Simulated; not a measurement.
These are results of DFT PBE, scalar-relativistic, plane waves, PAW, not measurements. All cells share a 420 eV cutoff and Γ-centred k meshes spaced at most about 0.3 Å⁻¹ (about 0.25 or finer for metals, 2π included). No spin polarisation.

These are static total energies at zero pressure.

Problem. Order these relaxed structures of BiP₃S₂ by energy, lowest first, with the energy over the lowest of them.
A.

Space group P1 (No. 1). a = 3.674 Å, b = 9.318 Å, c = 11.004 Å, α = 88.82°, β = 89.60°, γ = 89.99°
```
atom  site  symmetry       x       y       z
  Bi    1a         1  0.7636  0.9312  0.8202
  Bi    1a         1  0.2484  0.0687  0.1798
   P    1a         1  0.7083  0.5524  0.7907
   P    1a         1  0.2086  0.4358  0.7023
   P    1a         1  0.2646  0.0850  0.7004
   P    1a         1  0.1959  0.4475  0.2093
   P    1a         1  0.7445  0.9151  0.2996
   P    1a         1  0.6922  0.5642  0.2976
   S    1a         1  0.8018  0.7266  0.6667
   S    1a         1  0.3001  0.2579  0.8260
   S    1a         1  0.2842  0.2734  0.3333
   S    1a         1  0.7878  0.7421  0.1740
```

B.

Space group P-3m1 (No. 164). a = 3.471 Å, b = 3.471 Å, c = 10.635 Å, α = 90.00°, β = 90.00°, γ = 120.00°
| atom | site | symmetry | x | y | z |
| --- | --- | --- | --- | --- | --- |
| Bi | 1a | -3m. | 0.0000 | 0.0000 | 0.0000 |
| P | 2d | 3m. | 0.3333 | 0.6667 | 0.6313 |
| P | 1b | -3m. | 0.0000 | 0.0000 | 0.5000 |
| S | 2d | 3m. | 0.3333 | 0.6667 | 0.2313 |

Solution. A (0 meV/atom), B (97 meV/atom). A holds P–P chains (shortest 2.35 Å); B holds P–P nets (shortest 2.44 Å). Origin: A, invented, then shaken at random and relaxed again; B, invented. The lowest form computed isn't among them: it has space group Pc (No. 7), 21.3 Å³/atom and lies 4 meV/atom below the best shown. Even the lowest of the cells shown lies +0.04 eV/atom against the elements.

No dispersion correction is applied, so the spacing and binding between layers, chains or molecules are poorly described (P1), and this can change margins and order among such cells. Spin–orbit coupling, which can matter for Bi, is left out. Cells relaxed within their symmetry can be saddle points. Some structure types and database cells were kept out of the candidates from the start, so a known form may be missing.
